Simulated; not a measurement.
## ²⁷Al NMR of the central transition in CsAlF₄

Cell: a measured structure from the Crystallography Open Database (COD), its atoms then relaxed with PBE in this cell.

```
CELL_PARAMETERS angstrom
-5.90505 5.90505 6.68705
5.90505 -5.90505 6.68705
5.90505 5.90505 -6.68705
ATOMIC_POSITIONS crystal
Cs 0.25000 0.25000 0.00000
Cs 0.75000 0.75000 0.00000
Cs 0.52572 0.02586 0.18087
Cs 0.97414 0.15501 0.49986
Cs 0.84499 0.34485 0.81913
Cs 0.65515 0.47428 0.50014
Cs 0.02572 0.84485 0.49986
Cs 0.47414 0.97428 0.81913
Cs 0.34499 0.52586 0.50014
Cs 0.15515 0.65501 0.18087
Al 0.00000 0.50000 0.50000
Al 0.50000 0.00000 0.50000
Al 0.07617 0.79212 0.86828
Al 0.20788 0.07617 0.28405
Al 0.92383 0.20788 0.13172
Al 0.79212 0.92383 0.71595
Al 0.57617 0.70788 0.28405
Al 0.70788 0.42383 0.13172
Al 0.42383 0.29212 0.71595
Al 0.29212 0.57617 0.86828
F 0.00127 0.34470 0.34598
F 0.65530 0.00129 0.65657
F 0.99871 0.65529 0.65402
F 0.34471 0.99873 0.34343
F 0.50127 0.15529 0.65657
F 0.15530 0.49873 0.65402
F 0.49871 0.84470 0.34343
F 0.84471 0.50129 0.34598
F 0.06735 0.14233 0.20969
F 0.85767 0.06736 0.92503
F 0.93264 0.85767 0.79031
F 0.14233 0.93265 0.07497
F 0.56735 0.35767 0.92503
F 0.35767 0.43265 0.79031
F 0.43264 0.64233 0.07497
F 0.64233 0.56736 0.20969
F 0.34230 0.21058 0.28740
F 0.78942 0.07682 0.13172
F 0.92318 0.05490 0.71260
F 0.94510 0.65770 0.86828
F 0.84230 0.55490 0.13172
F 0.28942 0.15770 0.71260
F 0.42318 0.71058 0.86828
F 0.44510 0.57682 0.28740
F 0.65768 0.78945 0.71261
F 0.21055 0.92316 0.86823
F 0.07684 0.94507 0.28739
F 0.05493 0.34232 0.13177
F 0.15768 0.44507 0.86823
F 0.71055 0.84232 0.28739
F 0.57684 0.28945 0.13177
F 0.55493 0.42316 0.71261
F 0.21805 0.71805 0.93610
F 0.28195 0.21805 0.50000
F 0.78195 0.28195 0.06390
F 0.71805 0.78195 0.50000
F 0.63247 0.13247 0.50000
F 0.86753 0.36753 0.50000
F 0.13247 0.63247 0.50000
F 0.36753 0.86753 0.50000
```

Sites (sets of like atoms) are named by element and the number of their first atom in this list.

Level of theory: DFT, r2SCAN, plane waves and PAW, scalar-relativistic, 500 eV cutoff, Γ-centred 3×3×3 k-points, Fermi–Dirac smearing 0.02 eV.

²⁷Al has I = 5/2 and Q = 146.6 mb (Pyykkö 2018); at 28.2 T its Larmor frequency is ν₀ = 313.1 MHz. Only the quadrupole interaction is simulated: positions count from each site's isotropic chemical shift, and J coupling is left out, as are shift anisotropy and dipolar coupling, which fast spinning averages.

(1) What does the ²⁷Al spectrum (fast magic-angle spinning) show for each site?

## Answers

(1) 

```tsv
site	first shell	C_Q (MHz)	η	P_Q (MHz)	δ_QIS (ppm)	breadth (kHz)
Al11	6 F at 1.77–1.83 Å	-9.00	0.16	9.03	-4.99	3.50
Al13	6 F at 1.78–1.89 Å	-10.5	0.19	10.6	-6.85	4.83
```

δ_QIS = −(ν_Q²/30ν₀²)[I(I+1) − 3/4](1 + η²/3) × 10⁶ ppm with ν_Q = 3|C_Q|/[2I(2I−1)]; it falls as 1/B₀² in ppm, and the breadth as 1/B₀ in kHz.

The largest force is 0.4 eV/Å, so the atoms aren't at the calculated equilibrium and relaxing them would move these values. With these PAW files V_zz is typically within 2 to 3 % of all-electron values, but misses above 10 % occur on Al. The database positions were far from equilibrium, so the relaxed structure may not be the compound's real one.

Cost: the run behind this (60 atoms in its input) took 2.8 min on 4 threads of Arm Neoverse V1. Launch command: `dft run input.yaml --threads 4 --pin off --max-ram 8192MiB --backend cpu --events-out ev --progress --plain --runs-dir out`. The host was shared, and the program was a development build.
